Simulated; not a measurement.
**Calculated with an electronic-structure code: Cs$_{2}$PdI$_{6}$, settings compared**

Run with:

```bash
dft run input.yaml --threads 1 --pin off --max-ram 2560MiB --backend cpu --events-out ev --progress --plain --runs-dir out
```

The input file (plane waves):

```yaml
crystal:
  lattice:
    - [0.0, 5.716941, 5.716941]
    - [5.716941, 0.0, 5.716941]
    - [5.716941, 5.716941, 0.0]
  atoms:
    - { symbol: I, position: [0.762, 0.238, 0.238] }
    - { symbol: I, position: [0.238, 0.762, 0.238] }
    - { symbol: I, position: [0.238, 0.762, 0.762] }
    - { symbol: I, position: [0.762, 0.238, 0.762] }
    - { symbol: I, position: [0.238, 0.238, 0.762] }
    - { symbol: I, position: [0.762, 0.762, 0.238] }
    - { symbol: Pd, position: [0.0, 0.0, 0.0] }
    - { symbol: Cs, position: [0.25, 0.25, 0.25] }
    - { symbol: Cs, position: [0.75, 0.75, 0.75] }
  symmetry: { tolerance: 0.0003 }
kpoints:
  mp_grid: { grid: [3, 3, 3], shift: [0, 0, 0] }
magnetization:
  spin_polarized: false
scf:
  occupations: { method: methfessel_paxton, width: 0.0312 }
hamiltonian:
  pseudopotentials: { kind: paw }
  xc: r2scan
basis:
  ecutwfc: 500
output:
  forces: true
  stress: true
  eigenvalues: true
```

Origin of the cell: a known structure type with other elements, at an estimated volume, so it need not be a known compound.

Output of this run (shortened):

```
Pseudopotentials: kind: paw
Pseudopotential: I, paw, valence charge 17, recommended cutoff 500 eV (meta_gga), I.paw
Pseudopotential: Pd, paw, valence charge 18, recommended cutoff 500 eV (meta_gga), Pd.paw
Pseudopotential: Cs, paw, valence charge 9, recommended cutoff 500 eV (meta_gga), Cs.paw
Functional definition: r2SCAN
  exchange = r2scan_x(k0 = k0, k1 = k1, a1 = a1)
  correlation = r2scan_c
Crystal: 9 atoms, lattice volume = 373.698 Å³
Basis set: ecut = 500 eV, 9409 PW (Γ), exchange–correlation on 240×240×240 points (64 copies of the dense FFT grid, shifted against one another)
Bands: 83, of which v1, the nominal top of the filled ones, is band 69 counted from 1 (68 counted from 0)
Symmetry: 48 space group operations
[… 11 lines left out …]
Initial density: superposition of atomic densities (neutral atoms: chi_scale 0, normalization atom), corrected by the library's trained network
Functional: x = r2scan, c = r2scan; τ floored in thin density (d = 2e-4 eV/Å³)
SCF iter   1: F=—  HF=-63534.124933 eV  Δρ=5.39e-3  dr2=1.25e-1  dr2_τ=5.57e-2  defer=8
SCF iter   2: F=—  HF=-63534.184926 eV  S|Δr|=    0.00e0  Δρ=3.54e-3  dr2=6.60e-2  dr2_τ=7.77e-3  defer=29
SCF iter   3: F=—  HF=-63534.177231 eV  S|Δr|=    0.00e0  Δρ=1.85e-3  dr2=1.21e-2  dr2_τ=6.78e-4  defer=17
SCF iter   4: F=—  HF=-63534.176001 eV  S|Δr|=    0.00e0  Δρ=5.69e-4  dr2=1.52e-3  dr2_τ=3.68e-5  defer=17
SCF iter   5: F=—  HF=-63534.175982 eV  S|Δr|=    0.00e0  Δρ=1.30e-4  dr2=1.33e-4  dr2_τ=4.55e-6  defer=17
SCF iter   6: F=—  HF=-63534.176028 eV  S|Δr|=    0.00e0  Δρ=3.83e-5  dr2=1.07e-5  dr2_τ=2.99e-7  defer=17
SCF iter   7: F=—  HF=-63534.175770 eV  S|Δr|=    0.00e0  Δρ=1.15e-5  dr2=9.05e-7  dr2_τ=2.14e-8  defer=17
SCF iter   8: F=-63534.175770 eV  HF=-63534.175770 eV  S|Δr|=    0.00e0  Δρ=4.12e-6  dr2=6.93e-8  dr2_τ=2.74e-9
SCF 1 converged in 8 iterations: F = -63534.175770 eV  dr2 = 6.93e-8
SCF converged after 8 iterations
Stability not checked: this state was not tested for a lower state beside it, because cold or Methfessel-Paxton smearing, or corrected tetrahedra, fill the levels in a way that the test cannot read (fill_not_monotonic; […]
Free energy (F): -63534.175770 eV
Harris-Foulkes:  -63534.175770 eV  (|F-HF|=2.18e-8)
Internal energy: -63534.175770 eV  (E = F + TS)
E sigma→0 (E₀):  -63534.175770 eV
Fermi energy:    5.076922 eV
--- Per-component energies (eV) ---
  E_band       = -2911.021663
  E_kinetic    = 1928.172305
  E_local      = -18187.933294  (includes V_loc(G=0)·N_el)
  E_nonlocal   = -269.702472
  E_hartree    = 8915.273963
  E_xc         = -1210.060074
  E_vxc        = -1344.411056  (∫ρ·V_xc dr)
  E_paw        = -42987.824355  (= ΣΔE_a)
  E_vpaw       = -2946.982226  (= ΣTr[D̂ρ^β])
  E_aug_tail   = -0.000086  (compensation charges beyond the density's cutoff)
  E_vtau       = 79.274614  (kinetic-family band-sum trace: ∫τ·v_τ [+ j·A + Jᵃ·Aᵃ] dr)
  E_ewald      = -11722.187746
  E_core_change = 0.085990  (= ΣΔE_core)
  E_smearing   = 0.000000  (= −TS)
  Σ components = -63534.175770   (vs F -63534.175770, Δ=0.00e0)
--- Forces (eV/Å), atoms counted from 1 ---
[… 4 lines left out …]
  atom   5  I     -0.000000     0.000000    -0.089589
  atom   6  I     -0.000000    -0.000000     0.089589
  atom   7  Pd    -0.000000     0.000000     0.000000
  atom   8  Cs     0.000000    -0.000000     0.000000
  atom   9  Cs     0.000000    -0.000000     0.000000
  max |Σ_I F_I| component: 4.02e-17 eV/Å
--- Stress (GPa, compression-positive) ---
        0.118105      -0.000000       0.000000
       -0.000000       0.118105      -0.000000
        0.000000      -0.000000       0.118105
  P = ⅓ Tr σ = 0.1181 GPa (1.181 kbar)
```

The same input was run again with these changes:

1. `hamiltonian.hubbard` default → { sites: [{ species: Pd, l: d, u_eff: 1.0 }], double_counting: fll }; `scf.occupations.width` 0.0312 → 0.05; `hamiltonian.xc` r2scan → revpbe
2. `basis.ecutwfc` 500 → "200 eV"; `hamiltonian.xc` r2scan → lda
3. `basis.ecutrho_ratio` default → 6
4. `ecutwfc` default → 0.3; `scf.max_iter` default → 50

```
 run            end  SCF iterations  P (GPa)  max force component (eV/Å)  moment (μB)  ΔE(σ→0) (meV/atom)
base      converged               8     0.12                       0.090            –                   0
   1      converged              10     1.77                       0.035            –                   –
   2      converged              10    -2.89                       0.788            –                   –
   3      converged               8     0.12                       0.090            –                0.00
   4  input refused               0        –                           –            –                   –
```

Energies are compared only where functional, datasets, charge and starting cell are the same.

Not properties of the system: run 2 (too coarse or loose: `basis.ecutwfc` = "200 eV").

Caveats of the base run: no spin-orbit coupling, though heavy elements are present.

Run 1: forces of this functional can be a tenth off on datasets made under PBE.
Run 2: the cutoff lies below the datasets' advice; the k mesh is coarse if the cell is a metal.

Time of the base run: 20 s on 1 thread of Arm Neoverse V2, on a shared host, peak memory 1.6 GiB, from the program's own first density.
